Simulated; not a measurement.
Two free-standing sheets computed with a plane-wave code: MgF2 (1T monolayer, relaxed with r2SCAN, a = 3.062 Å); ZnO (honeycomb monolayer, relaxed with r2SCAN, a = 3.241 Å). These are one-electron levels of isolated sheets against the vacuum level; interface dipoles and quasiparticle corrections are left out. Computed values alone, no measurements; non-magnetic cells, some hypothetical.

```csv
level,MgF2 valence top (eV),MgF2 conduction bottom (eV),ZnO valence top (eV),ZnO conduction bottom (eV)
PBE,-9.78,-2.11,-5.06,-3.40
r2SCAN,-10.31,-1.61,-5.20,-3.15
HSE06,-11.44,-1.60,-6.00,-2.69
PBE0,-11.86,-1.26,-6.40,-2.36
```

Task: Work out the band offsets of the pair with HSE06.

Result: Valence offset: -6.00 − (-11.44) = 5.44 eV, with ZnO on top. Conduction offset: |-1.60 − (-2.69)| = 1.09 eV, with ZnO lower.

Task: Which type of alignment is that, and where do carriers collect?

Result: Type I: both edges of ZnO lie inside the gap of MgF2, so electrons and holes collect in ZnO. All levels in the table give this type.

Task: What is the lattice mismatch?

Result: (3.241 − 3.062)/3.062 = +5.8 %, so a stack forms a moiré pattern or strains both layers.

Task: Do the edges of ZnO straddle the water redox levels at pH 0, −4.44 and −5.67 eV?

Result: The conduction bottom, -2.69 eV, lies 1.75 eV above H⁺/H₂, and the valence top, -6.00 eV, 0.33 eV below O₂/H₂O: yes, before overpotentials and solvation.

Where an edge lies off the special points, it is a point of the mesh or the k point where a search put PBE's edge or least direct gap, reused for the other functionals, whose own edges may lie a little apart; PBE's own value is read along its path and can be a few hundredths of an eV high.

The meshes of the hybrids are coarse, so their gaps aren't converged to the digits shown.

For some runs the program warns that the potential is rough where the density is thin, which bears on empty states near the vacuum.

Time and hardware: 12 timed runs behind this (inputs of 2 to 3 atoms) needed 3.8 to 70 s of wall time each (median 14 s), on 2 to 4 threads of AMD EPYC 7R13 (Zen 3), where recorded, plus one NVIDIA H100 GPU for 4 of the runs. Of these: PBE band structure (2 runs), 3.8 to 4 s each on 2 to 4 threads; PBE0 single point (2 runs), 24 to 70 s each on 2 to 4 threads, plus one NVIDIA H100 GPU for one of the runs. Each time covers all that its run computed. Some hosts were shared with other jobs. The program was a development build.
